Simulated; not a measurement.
Level of theory: DFT PBE, scalar-relativistic, plane waves, PAW. All cells share a 420 eV cutoff and Γ-centred k meshes spaced about 0.3 Å⁻¹ or finer (0.25 for metals, 2π included). No spin polarisation in the final relaxations.

All energies are static (0 K, no zero-point motion). All come from trial cells, and lower structures may exist.

Task: These unrelaxed guesses for Al2InN3 are each relaxed within their symmetry. Order them by the energy at which they end, lowest first.
A.

```
CELL_PARAMETERS angstrom
-1.67500 1.67500 7.10000
1.67500 -1.67500 7.10000
1.67500 1.67500 -7.10000
ATOMIC_POSITIONS crystal
Al 0.66670 0.66670 0.00000
Al 0.33330 0.33330 0.00000
In 0.00000 0.00000 0.00000
N 0.41670 0.91670 0.50000
N 0.08330 0.58330 0.50000
N 0.75000 0.25000 0.50000
```

B.

```
CELL_PARAMETERS angstrom
5.07000 -2.92500 0.00000
5.07000 2.92500 0.00000
0.00000 0.00000 5.42000
ATOMIC_POSITIONS crystal
Al 0.16660 0.50000 0.00000
Al 0.50000 0.83340 0.00000
Al 0.83340 0.50000 0.50000
Al 0.50000 0.16660 0.50000
In 0.83330 0.16670 0.00000
In 0.16670 0.83330 0.50000
N 0.83340 0.50000 0.88000
N 0.50000 0.16660 0.88000
N 0.16670 0.83330 0.88000
N 0.83330 0.16670 0.38000
N 0.16660 0.50000 0.38000
N 0.50000 0.83340 0.38000
```

C.

```
CELL_PARAMETERS angstrom
3.35000 0.00000 0.00000
-1.67500 2.90119 0.00000
0.00000 0.00000 8.20000
ATOMIC_POSITIONS crystal
Al 0.33333 0.66667 0.00000
Al 0.66667 0.33333 0.33330
In 0.00000 0.00000 0.66670
N 0.00000 0.00000 0.91670
N 0.33333 0.66667 0.25000
N 0.66667 0.33333 0.58330
```

D.

```
CELL_PARAMETERS angstrom
3.36000 0.00000 0.00000
-1.68000 2.90985 0.00000
0.00000 0.00000 16.30000
ATOMIC_POSITIONS crystal
Al 0.66667 0.33333 0.50000
Al 0.66670 0.33336 0.16670
Al 0.33333 0.66667 0.00000
Al 0.33334 0.66670 0.66670
In 0.33333 0.66667 0.33330
In 0.66667 0.33333 0.83330
N 0.66667 0.33333 0.62500
N 0.66670 0.33336 0.29170
N 0.33333 0.66667 0.45830
N 0.33333 0.66667 0.12500
N 0.33334 0.66670 0.79170
N 0.66667 0.33333 0.95830
```

Result: B (ends in Cmc2_1, 0 meV/atom), A (ends in I-4m2, 64 meV/atom), D (ends in P6_3mc, 99 meV/atom), C (ends in P3m1, 113 meV/atom).

With atoms moved at random, Cmc2_1 came back. Without a clear test, and held by symmetry: I-4m2, P6_3mc and P3m1.

Some types were kept out of the candidates beforehand, so the set may lack a known form.

Run times: 8 of the runs behind this (PBE cell relaxation; inputs of 6 to 12 atoms) took 14 s to 3 min of wall time each (median 77 s), on one thread of Intel Xeon at 2.5 GHz (Skylake/Cascade Lake). Launch command: `dft run input.yaml --threads 1 --pin off --max-ram 2560MiB --backend cpu --events-out ev --progress --plain --runs-dir out`. The hosts were shared, and the program was a development build.
